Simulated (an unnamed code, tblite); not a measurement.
# LaP with GFN1-xTB from a Python script

These are simulated results from tblite 0.8.0, not measurements. The cell was built from a prototype and was relaxed with r2SCAN in plane waves (unnamed code). Not every such cell is a known phase. All runs are without spin polarisation.

The symmetry is Fm-3m (No. 225, cubic); conventional cell a = 6.075 Å, 28.02 Å³ an atom. Around La lie 6 P at 3.04 Å; around P lie 6 La at 3.04 Å.

tblite solves periodic systems at the zone centre alone, so the script builds a cluster of 2×2×2 conventional cells (64 atoms), which folds in a coarse mesh of k points.

Input script:

```python
import json
from ase import Atoms
from ase.build import make_supercell
from ase.units import Bohr, GPa, Hartree
from tblite.interface import Calculator

atoms = Atoms(['La', 'P'],
              cell=[[0.0, 3.037444, 3.037444], [3.037444, -0.0, 3.037444], [3.037444, 3.037444, -0.0]],
              scaled_positions=[[0.0, -0.0, -0.0], [0.5, 0.5, 0.5]],
              pbc=True)
cluster = make_supercell(atoms, [[-2, 2, 2], [2, -2, 2], [2, 2, -2]])
calc = Calculator('GFN1-xTB', cluster.numbers, cluster.positions / Bohr, lattice=cluster.cell[:] / Bohr, periodic=cluster.pbc)
calc.set('temperature', 0.02 / Hartree)
calc.set('max-iter', 150)
res = calc.singlepoint()
levels = res.get('orbital-energies') * Hartree
nv = round(res.get('orbital-occupations').sum() / 2)
cells = len(cluster) // len(atoms)
out = {'energy_per_cell': res.get('energy') * Hartree / cells, 'homo': levels[nv - 1], 'lumo': levels[nv],
       'stress': (-res.get('virial') * Hartree / cluster.get_volume() / GPa).tolist(), 'charges': res.get('charges')[:len(atoms)].tolist(), 'electrons': 2 * nv / cells}
json.dump(out, open('results.json', 'w'))
for key, value in out.items():
    print(key, value)
```

Command: `python run.py`.

What it printed:

```
------------------------------------------------------------
  cycle        total energy    energy error   density error
------------------------------------------------------------
      1     -84.06308162701  -8.3484940E+01   1.2917604E+00
      2      141.5593141201   2.2562240E+02   2.7931166E+00
      3     -102.9310412417  -2.4449036E+02   7.8012706E-01
      4     -102.2561465321   6.7489471E-01   6.3492191E-01
      5     -106.0762541181  -3.8201076E+00   4.0398168E-01
      6     -106.6683799969  -5.9212588E-01   3.8769701E-01
      7     -109.7343226336  -3.0659426E+00   2.0113038E-01
      8     -108.4345894116   1.2997332E+00   2.9600192E-01
      9     -109.4174326411  -9.8284323E-01   2.3006927E-01
     10     -109.8487633820  -4.3133074E-01   1.9710324E-01
     11     -109.8004164486   4.8346933E-02   2.0150583E-01
     12     -110.4985581353  -6.9814169E-01   1.3096103E-01
     13     -109.7143143405   7.8424379E-01   2.0925901E-01
     14     -110.4602401368  -7.4592580E-01   1.3483595E-01
     15     -110.4994609497  -3.9220813E-02   1.2485692E-01
     16     -110.0638177045   4.3564325E-01   1.7403520E-01
     17     -110.2220729863  -1.5825528E-01   1.5555084E-01
     18     -110.0805891219   1.4148386E-01   1.7020754E-01
     19     -110.3263334807  -2.4574436E-01   1.4346279E-01
     20     -110.3754512059  -4.9117725E-02   1.3466814E-01
     21     -110.3474728057   2.7978400E-02   1.3761904E-01
     22     -110.2960874770   5.1385329E-02   1.4259808E-01
     23     -110.3323078979  -3.6220421E-02   1.3800233E-01
     24     -110.5339355894  -2.0162769E-01   1.1170518E-01
     25     -109.9755752092   5.5836038E-01   1.7618131E-01
     26     -109.2834630154   6.9211219E-01   2.3359044E-01
     27     -108.9425452296   3.4091779E-01   2.5674665E-01
     28     -109.6456894185  -7.0314419E-01   2.0410668E-01
     29     -110.0089950282  -3.6330561E-01   1.7074284E-01
     30     -110.1153672320  -1.0637220E-01   1.5946771E-01
     31     -110.1363488826  -2.0981651E-02   1.5450428E-01
     32     -109.9825475359   1.5380135E-01   1.6501251E-01
     33     -110.0077848961  -2.5237360E-02   1.6132537E-01
     34     -110.2099531625  -2.0216827E-01   1.3690202E-01
     35     -110.5417547395  -3.3180158E-01   8.6236504E-02
     36     -110.4756242832   6.6130456E-02   1.0100861E-01
     37     -110.3234905612   1.5213372E-01   1.2355856E-01
     38     -110.3440432190  -2.0552658E-02   1.1905318E-01
     39     -110.4264418940  -8.2398675E-02   1.0338754E-01
     40     -110.4955118879  -6.9069994E-02   8.8902089E-02
     41     -110.5281307663  -3.2618878E-02   8.1598395E-02
     42     -110.5622965003  -3.4165734E-02   7.2037210E-02
     43     -110.5986823975  -3.6385897E-02   6.2455841E-02
     44     -110.6467529468  -4.8070549E-02   4.5993136E-02
     45     -110.6648813994  -1.8128453E-02   3.9212412E-02
     46     -110.6851597081  -2.0278309E-02   2.8307271E-02
     47     -110.6905129879  -5.3532798E-03   2.4061718E-02
     48     -110.6927274431  -2.2144552E-03   2.1669978E-02
     49     -110.6945115816  -1.7841385E-03   1.9676030E-02
     50     -110.6957349218  -1.2233403E-03   1.8005046E-02
     51     -110.6986815277  -2.9466059E-03   1.4470301E-02
     52     -110.6998086709  -1.1271432E-03   1.2859136E-02
     53     -110.7019129018  -2.1042309E-03   9.6338703E-03
     54     -110.7022373754  -3.2447358E-04   8.8181734E-03
     55     -110.7019392418   2.9813361E-04   9.2728632E-03
     56     -110.7018663855   7.2856313E-05   9.2927395E-03
     57     -110.7015022089   3.6417651E-04   9.6835778E-03
     58     -110.7025403469  -1.0381380E-03   7.5805074E-03
     59     -110.7034765172  -9.3617027E-04   4.7568213E-03
     60     -110.7033961656   8.0351585E-05   4.9712566E-03
     61     -110.7033308432   6.5322364E-05   5.1005014E-03
     62     -110.7036659012  -3.3505801E-04   3.8477975E-03
     63     -110.7036807372  -1.4835970E-05   3.5359066E-03
     64     -110.7036298992   5.0837987E-05   3.6666532E-03
     65     -110.7036680545  -3.8155289E-05   3.5166102E-03
     66     -110.7038109822  -1.4292766E-04   2.9638636E-03
     67     -110.7038919574  -8.0975266E-05   2.5573588E-03
     68     -110.7040051344  -1.1317702E-04   1.7603556E-03
     69     -110.7040291620  -2.4027593E-05   1.5333450E-03
     70     -110.7040568621  -2.7700065E-05   1.1805499E-03
     71     -110.7040692181  -1.2355966E-05   9.5959352E-04
     72     -110.7040753701  -6.1520284E-06   7.8797784E-04
     73     -110.7040843689  -8.9987565E-06   5.9060225E-04
     74     -110.7040865026  -2.1337681E-06   5.2260678E-04
     75     -110.7040905036  -4.0009741E-06   3.7973567E-04
     76     -110.7040915824  -1.0787701E-06   3.2584664E-04
     77     -110.7040916350  -5.2603014E-08   3.0872772E-04
     78     -110.7040921279  -4.9290000E-07   2.8128330E-04
     79     -110.7040926762  -5.4830312E-07   2.4988652E-04
     80     -110.7040938601  -1.1839646E-06   1.5517624E-04
     81     -110.7040936545   2.0560124E-07   1.6886104E-04
     82     -110.7040939123  -2.5775194E-07   1.4189034E-04
     83     -110.7040940606  -1.4833013E-07   1.2430393E-04
     84     -110.7040944002  -3.3954407E-07   7.1435179E-05
     85     -110.7040944256  -2.5435313E-08   6.3192054E-05
     86     -110.7040944268  -1.1538219E-09   6.1107700E-05
     87     -110.7040944770  -5.0215888E-08   4.7856470E-05
     88     -110.7040945285  -5.1575867E-08   2.6006833E-05
     89     -110.7040945310  -2.4122500E-09   2.3752243E-05
     90     -110.7040945358  -4.8698325E-09   1.9513095E-05
------------------------------------------------------------

energy_per_cell -94.13787034038923
homo -7.9292283025021355
lumo -7.929227871939114
stress [[4.622256864932544, -2.907152059846334e-10, -6.11235160485743e-10], [-2.9071522695423145e-10, 4.622256855009018, -8.07047531610273e-12], [-6.11235099468537e-10, -8.070513427680228e-12, 4.622256854057496]]
charges [0.37493570136903753, -0.3749587909747781]
electrons 8.0
```

The cycle table is in hartree for the whole cluster, and the lines after it are in eV (the energy for one cell). The printed stress is in GPa and positive in compression, and the pressure is its mean diagonal.

GFN1-xTB gives no gap at the points read. On the same cell, plane-wave PBE (unnamed code, 8×8×8 k points and the special points) gives no gap (an overlap of 0.11 eV at the points read) and r2SCAN a gap of 0.11 eV; on shared hosts these took about 3.5 and 9.6 core-seconds on the 2-atom cell. Spin-orbit coupling, left out in all these runs, can cut or reorder the gap by tenths of an eV, up to about 1 eV with Pb or Bi.

The same script was run on cells scaled at fixed shape and fractional coordinates:

| volume (Å³/atom) | energy (meV/atom) | pressure (GPa, positive in compression) | gap (eV) |
| --- | --- | --- | --- |
| 24.66 | 147.5 | 8.21 | 0.00 |
| 26.34 | 60.9 | 7.12 | 0.01 |
| 28.02 | 0.0 | 4.62 | 0.00 |
| 29.71 | -37.8 | 2.64 | 0.00 |
| 31.39 | -55.6 | 0.76 | 0.00 |

The minimum lies beyond the largest of these volumes.

xTB was fitted mostly to molecules, and a small cluster samples few k points, so gaps, pressures and kinks along a curve can be far from a solid's.

The runs are scalar-relativistic, without spin-orbit coupling.
